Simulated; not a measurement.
# 6 guesses for SiBiS and where they end

These are results of DFT PBE, scalar-relativistic, plane waves, PAW, not measurements. All cells share a 420 eV cutoff and Γ-centred k meshes spaced at most about 0.3 Å⁻¹ (about 0.25 or finer for metals, 2π included). No spin polarisation in the final relaxations.

Each guess was relaxed in cell and atoms at zero pressure, within the symmetry of its start. These are static total energies at zero pressure. Coordination counts S or Si atoms around Bi (for each partner element, those within 1.25 times its shortest distance or 1.15 times the sum of covalent radii, where it is the nearest in units of that sum or under 1.3; a plus sign parts groups by distance over the sum of covalent radii; the shortest distance is added where it exceeds 1.18 times the sum of covalent radii).

| guess | made from | start group | V start (Å³/atom) | end group | V end (Å³/atom) | coordination at the end | gap on mesh (eV) | E over the lowest end (meV/atom) |
| --- | --- | --- | --- | --- | --- | --- | --- | --- |
| 1 | random cell | P4/mmm | 24.6 | P4/mmm | 24.1 | Bi 2 | 0 | 262 |
| 2 | random cell | P4/mmm | 26.0 | P4/mmm | 22.6 | Bi 2 | 0 | 0 |
| 3 | BaZnSn type | P6_3/mmc | 27.5 | P6_3/mmc | 22.5 | Bi 3+8 | 0 | 481 |
| 4 | GdAlGe type | Cmcm | 23.1 | Cmcm | 22.0 | Bi 7+4 from 3.1 Å | 0 | 220 |
| 5 | CaAsAu type | P6_3/mmc | 23.0 | P6_3/mmc | 22.6 | Bi 2+3 | 0 | 372 |
| 6 | random cell | P6_3/mmc | 26.8 | ? | ? | ? | ? | ? |

Guess 6 as it starts:

```
Si Bi S
1.0
     6.24428    0.00000    0.00000
    -3.12214    5.40770    0.00000
     0.00000    0.00000    4.76781
Si Bi S
2 2 2
Cartesian
  0.0000 3.6051 3.5759
  3.1221 1.8026 1.1920
  0.0000 3.6051 1.1920
  3.1221 1.8026 3.5759
  0.0000 0.0000 0.0000
  0.0000 0.0000 2.3839
```

Question: Predict the end of this guess and its energy over the lowest end.

Answer: It ends in space group P6_3/mmc (No. 194), with a = 4.989 Å, c = 5.965 Å, 21.4 Å³/atom and no gap. It lies 0.48 eV/atom over the lowest end, above guess 5 and within the noise of guess 3. Counting S or Si atoms around Bi, this end has Bi 11 and the lowest (guess 2) has Bi 2.

```cif
data_structure
_symmetry_space_group_name_H-M 'P6_3/mmc'
_symmetry_Int_Tables_number 194
_cell_length_a 4.9891
_cell_length_b 4.9891
_cell_length_c 5.9645
_cell_angle_alpha 90.000
_cell_angle_beta 90.000
_cell_angle_gamma 120.000
_cell_volume 128.58
loop_
_atom_site_label
_atom_site_type_symbol
_atom_site_symmetry_multiplicity
_atom_site_Wyckoff_symbol
_atom_site_fract_x
_atom_site_fract_y
_atom_site_fract_z
_atom_site_occupancy
Si1 Si 2 d 0.33333 0.66667 0.75000 1
Bi1 Bi 2 c 0.33333 0.66667 0.25000 1
S1 S 2 a 0.00000 0.00000 0.00000 1
```

The zero of energy is the elements' standard structures at the same level; no fitted shifts are applied.

Question: Is the lowest end bound against the elements?

Answer: No: its formation energy is +0.08 eV/atom. It can't be a ground state, since the elements alone are lower.

For metals, differences of a few meV/atom aren't resolved. These runs have no spin–orbit coupling, which can matter for Bi. In P4/mmm at 22.6 Å³/atom, P4/mmm at 24.1 Å³/atom an odd number of electrons in the primitive cell allows no gap without spin; a larger cell or a magnetic state could open one. A magnetic state wasn't ruled out in cells without spin, among them P4/mmm at 22.6 Å³/atom, P4/mmm at 24.1 Å³/atom. The reference form of S is held partly by dispersion forces, which this level lacks. Cells relaxed within their symmetry can be saddle points; a later kick test found a lower structure for SiBiS P4/mmm. A lower structure may well exist outside this small set. Some candidate types were left out of the draw beforehand, so a known form may be missing.

Timing: 6 of the runs behind this (PBE cell relaxation; inputs of 3 to 6 atoms) needed 56 s to 7.2 min of wall time each (median 1.9 min), on one thread of Arm Neoverse V1. Launch command: `dft run input.yaml --threads 1 --pin off --max-ram 2560MiB --backend cpu --events-out ev --progress --plain --runs-dir out`. The hosts were shared, so the times are rough. The program was a development build.
